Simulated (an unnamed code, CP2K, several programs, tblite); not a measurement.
Energy against volume for Ga2PN as one 4-atom ordering (P-4m2) on the zincblende lattice, at fixed shape and fractional coordinates, computed by several methods (PBE and r2SCAN, where shown, with plane waves in the unnamed code); the cell shown is that of r2SCAN. With free coordinates or axes held, a curve is too stiff, and on another method's shape its minimum isn't the method's own volume. Space group P-4m2 (No. 115), tetragonal; a = 3.531 Å, c = 4.957 Å in the conventional setting, 15.45 Å³ an atom. N has 4 Ga at 2.04 Å; Ga has 2 N at 2.04 Å and 2 P at 2.29 Å; P has 4 Ga at 2.29 Å. Values at 0 K without nuclear motion; spin polarisation is off, and the phase may be a hypothetical one. Energies count from each curve's lowest point; fits are third-order Birch-Murnaghan.

```
N Ga P
1.0
     3.53091    0.00000    0.00000
     0.00000    3.53091    0.00000
     0.00000    0.00000    4.95713
N Ga P
1 2 1
Direct
  0.00000 0.00000 0.00000
  0.00000 0.50000 0.79278
  0.50000 0.00000 0.20722
  0.50000 0.50000 0.50000
```

GFN1-xTB (tblite), on the shape of the cell shown, as a cluster of 72 atoms at the zone centre:
```tsv
V (Å³/atom)	E (meV/atom)
13.596	396.77
14.523	214.44
15.451	95.99
16.378	28.52
17.305	0.00
```
The lowest point is an end point, so the minimum isn't bracketed.

Problem. PBE, on the shape of its own relaxed cell, gives
```
V (Å³/atom)  E (meV/atom)
     15.003         22.03
     15.481          5.26
     15.960          0.00
     16.439          4.53
     16.918         17.29
```
What equilibrium volume and bulk modulus follow?

Solution. V₀ = 15.96 Å³ an atom and B₀ = 108 GPa.

PBE/SZV (CP2K), on the shape of the cell shown:
```
V (Å³/atom)  E (meV/atom)
     13.596        271.43
     14.523        120.06
     15.451         34.18
     16.378          0.00
     17.305          3.43
```
V₀ = 16.73 Å³ an atom and B₀ = 108 GPa.

Problem. GFN2-xTB (tblite), on the shape of the cell shown, as a cluster of 72 atoms at the zone centre, gives
```csv
V (Å³/atom),E (meV/atom)
13.596,166.86
14.523,64.88
15.451,14.89
16.378,0.00
17.305,8.15
```
What equilibrium volume and bulk modulus follow?

Solution. V₀ = 16.45 Å³ an atom and B₀ = 68 GPa.

Problem. r2SCAN, on the shape of its own relaxed cell, gives

| V (Å³/atom) | E (meV/atom) |
| --- | --- |
| 14.523 | 24.19 |
| 14.987 | 5.72 |
| 15.451 | 0.00 |
| 15.914 | 5.13 |
| 16.378 | 19.47 |

What equilibrium volume and bulk modulus follow?

Solution. V₀ = 15.45 Å³ an atom and B₀ = 125 GPa.

Wall time of the runs, where recorded: PBE single point in the unnamed code (5 runs, 4 atoms), 2 to 2.5 s each on 2 threads; r2SCAN single point in the unnamed code (5 runs, 4 atoms), 5.2 to 6.5 s each on 2 threads. They ran on Arm Neoverse V1. The times give a sense of scale, and aren't a controlled comparison. The hosts were shared with other jobs. The unnamed code was a development build.
